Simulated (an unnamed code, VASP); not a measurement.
# B9HN10: VASP beside the unnamed code

```
CELL_PARAMETERS angstrom
7.53000 0.00000 0.00000
-3.76500 6.52117 0.00000
0.00000 0.00000 13.00000
ATOMIC_POSITIONS crystal
B 0.99429 0.01051 0.07488
B 0.99517 0.34438 0.07559
B 0.00552 0.68430 0.07449
B 0.31322 0.99434 0.08193
B 0.32521 0.34293 0.07646
B 0.32206 0.68215 0.07724
B 0.66585 0.00577 0.08301
B 0.66700 0.35429 0.07969
B 0.66319 0.67946 0.07461
N 0.21493 0.12152 0.07752
N 0.21495 0.45419 0.07545
N 0.22426 0.79371 0.01652
N 0.55022 0.12169 0.10390
N 0.54984 0.45541 0.07564
N 0.55107 0.78989 0.07900
N 0.88302 0.12182 0.07662
N 0.88367 0.45520 0.07397
N 0.88357 0.79013 0.07331
N 0.21066 0.78461 0.13986
H 0.54896 0.12482 0.18339
```

Alike in both runs: functional PBE; k mesh 2 × 2 × 1; occupations gaussian, width 0.02 eV; no spin polarisation.

The unnamed code relaxed the structure, and its values are those at the end. VASP's run is a single point on that final structure, the one shown.

|  | VASP | unnamed code |
| --- | --- | --- |
| version | VASP 6.6.1 | unnamed code |
| potentials or method | VASP PAW PBE potentials, release 64 (B, N, H) | scalar-relativistic, plane waves, PAW |
| plane-wave cutoff (eV) | 520 | 420 |
| valence electrons in the cell | 78 | 78 |

|  | VASP | unnamed code | unnamed code less VASP |
| --- | --- | --- | --- |
| gap on the k mesh at the Fermi level (eV) | 3.83 | 3.83 | +0.002 |
| rms of the force components (eV/Å) | 0.023 | 0.009 | -0.0142 |

The functional is the same, so the differences come from potentials, cutoffs and numerics. The unnamed code warned: «xc_potential_rough_in_thin_density».

Caveats: the k mesh is coarse (spacing up to 0.48 Å⁻¹), so the values aren't converged. As with any semilocal functional, this PBE gap is likely too small.

Run times:

|  | VASP | unnamed code |
| --- | --- | --- |
| wall time | not given | 126 s |
| run on | 1 core | 1 thread |
| processor | Intel Xeon Platinum 8488C (Sapphire Rapids) | not recorded |
| launch command | `mpirun -np 1 vasp_std > vasp.out` | `dft run input.yaml --threads 1 --pin off --max-ram 3072MiB --backend cpu --events-out ev --progress --plain --runs-dir out` |

Each run was timed once on a host shared with other jobs, which can slow it. The unnamed code's time covers its whole relaxation, of 15 steps. The unnamed code was a development build.
